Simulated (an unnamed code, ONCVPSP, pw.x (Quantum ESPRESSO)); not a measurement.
## Equation-of-state test of one ONCV potential (copper)

copper, optimised norm-conserving Vanderbilt (ONCV), made with ONCVPSP 4.0.1.1 (patched build) (PBE, scalar-relativistic). Core [Ne], reference 3s2 3p6 3d10 4s1. Waves: 3s+4s: rc 1.35 bohr, ncon 4, nbas 9, qcut 11 1/bohr, 2 projectors; 3p: rc 0.95 bohr, ncon 3, nbas 7, qcut 12.2 1/bohr, 1 projector; 3d: rc 1.30 bohr, ncon 3, nbas 7, qcut 12.5 1/bohr, 1 projector. Local part: polynomial inside 0.75 bohr (lpopt 5, dvloc0 4 Ha). Core correction: Teter function, fcfact 4.75, rcfact 1.25.

Atomic tests: cutoffs needed: 59 Ha and 67 Ha (the cutoffs (Ha) at which the residual kinetic energy of the hardest occupied pseudo-wave falls to 1 and 0.1 mHa per electron); ghost test: no bound ghost flagged; no localised positive-energy state flagged; configuration tests: 2 of 4 tests not solved or not reliable.

Crystal test: fcc Cu in pw.x 7.5, no spin, 15³ k-points, Fermi–Dirac smearing 0.01 Ry, cutoffs 155/620 Ry. The reference is all-electron LAPW (unnamed code) with the same functional, mesh and smearing; V0 and B0 come from Birch–Murnaghan fits to the pressures at five volumes. Errors are pseudo minus all-electron; Δ is the rms difference of the E(V) curves that follow from these fits, minima aligned, over ±6 % about the mean V0. Mesh and smearing are coarse, so the numbers serve the comparison and aren't converged zero-temperature values; the lattice is a test structure that the element need not adopt.

All-electron: a0 = 3.629 Å (V0 = 11.95 Å³/atom), B0 = 140.8 GPa.

Question: How far does the potential miss the all-electron equation of state?

Answer: mean pressure error (GPa): +3.02; a0 (Å): 3.653; a0 error (%): +0.64; B0 error (%): +8.5; Δ (meV/atom): 7.6. This is a poor potential for the solid. Atomic configuration tests: 2 of 4 tests not solved or not reliable.

```tsv
V (Å³/atom)	P all-electron (GPa)	P pseudo (GPa)
11.403	7.47	11.91
11.703	3.14	6.78
12.003	-0.58	2.35
12.303	-3.78	-1.46
12.603	-6.53	-4.77
```

Question: At the middle volume, how do free energy and pressure move when the wave cutoff is lowered (ecutrho kept at four times it)?

Answer:

```json
{"cutoff (Ry)": "70", "shift of F (meV/atom)": "+38765.1", "shift of P (GPa)": "-1814.66"}
{"cutoff (Ry)": "93", "shift of F (meV/atom)": "+5066.7", "shift of P (GPa)": "-428.49"}
{"cutoff (Ry)": "124", "shift of F (meV/atom)": "+102.5", "shift of P (GPa)": "-17.71"}
```

Input at the middle volume:

```
&control
  calculation='scf', prefix='x', pseudo_dir='./', outdir='./tmp', tstress=.true., disk_io='none'
/
&system
  ibrav=0, nat=1, ntyp=1, ecutwfc=155, ecutrho=620, nbnd=18,
  occupations='smearing', smearing='fd', degauss=0.01
/
&electrons
  conv_thr=1e-09, mixing_beta=0.4, electron_maxstep=70
/
ATOMIC_SPECIES
Cu 1.0 Cu.UPF
CELL_PARAMETERS angstrom
  0.00000000 1.81727201 1.81727201
  1.81727201 0.00000000 1.81727201
  1.81727201 1.81727201 0.00000000
ATOMIC_POSITIONS crystal
Cu 0.0000 0.0000 0.0000
K_POINTS automatic
15 15 15 0 0 0
```

```bash
pw.x < Cu.scf.in > Cu.scf.out
```

Lines of the output:

```
Message from routine setup:
     using ibrav=0 with symmetry is DISCOURAGED, use correct ibrav instead
     lattice parameter (alat)  =       4.8566  a.u.
     unit-cell volume          =      81.0003 (a.u.)^3
     number of electrons       =        19.00
     number of Kohn-Sham states=           18
     kinetic-energy cutoff     =     155.0000  Ry
     charge density cutoff     =     620.0000  Ry
     scf convergence threshold =      1.0E-09
     Exchange-correlation= PBE
     number of k points=   120  Fermi-Dirac smearing, width (Ry)=  0.0100
     iteration #  1     ecut=   155.00 Ry     beta= 0.40
     total energy              =    -393.87860535 Ry
     estimated scf accuracy    <       0.31583308 Ry
     iteration #  2     ecut=   155.00 Ry     beta= 0.40
     total energy              =    -393.96677189 Ry
     estimated scf accuracy    <       0.13452422 Ry
     iteration #  3     ecut=   155.00 Ry     beta= 0.40
     total energy              =    -393.98631590 Ry
     estimated scf accuracy    <       0.00184649 Ry
     iteration #  4     ecut=   155.00 Ry     beta= 0.40
     total energy              =    -393.98690985 Ry
     estimated scf accuracy    <       0.00076159 Ry
     iteration #  5     ecut=   155.00 Ry     beta= 0.40
     total energy              =    -393.98676673 Ry
     estimated scf accuracy    <       0.00039541 Ry
     iteration #  6     ecut=   155.00 Ry     beta= 0.40
     total energy              =    -393.98683307 Ry
     estimated scf accuracy    <       0.00000354 Ry
     iteration #  7     ecut=   155.00 Ry     beta= 0.40
     total energy              =    -393.98683343 Ry
     estimated scf accuracy    <       0.00000043 Ry
     iteration #  8     ecut=   155.00 Ry     beta= 0.40
     total energy              =    -393.98683330 Ry
     estimated scf accuracy    <       0.00000046 Ry
     iteration #  9     ecut=   155.00 Ry     beta= 0.40
     total energy              =    -393.98683338 Ry
     estimated scf accuracy    <          1.6E-09 Ry
     iteration # 10     ecut=   155.00 Ry     beta= 0.40
     the Fermi energy is    16.2703 ev
!    total energy              =    -393.98683338 Ry
     estimated scf accuracy    <          5.7E-10 Ry
     smearing contrib. (-TS)   =      -0.00139812 Ry
     The total energy is F=E-TS. E is the sum of the following terms:
     one-electron contribution =    -237.67385445 Ry
     hartree contribution      =     130.14070683 Ry
     xc contribution           =     -45.47024736 Ry
     ewald contribution        =    -240.98204028 Ry
     convergence has been achieved in  10 iterations
          total   stress  (Ry/bohr**3)                   (kbar)     P=       23.53
     Message from routine punch:
     Nothing written, as per user request (disk_io='none')
```

The run at the middle volume (120 k-points, 10 iterations) took about 65 s on one core of a shared host (Neoverse-V2, 96 threads, 742 GiB, load 49).
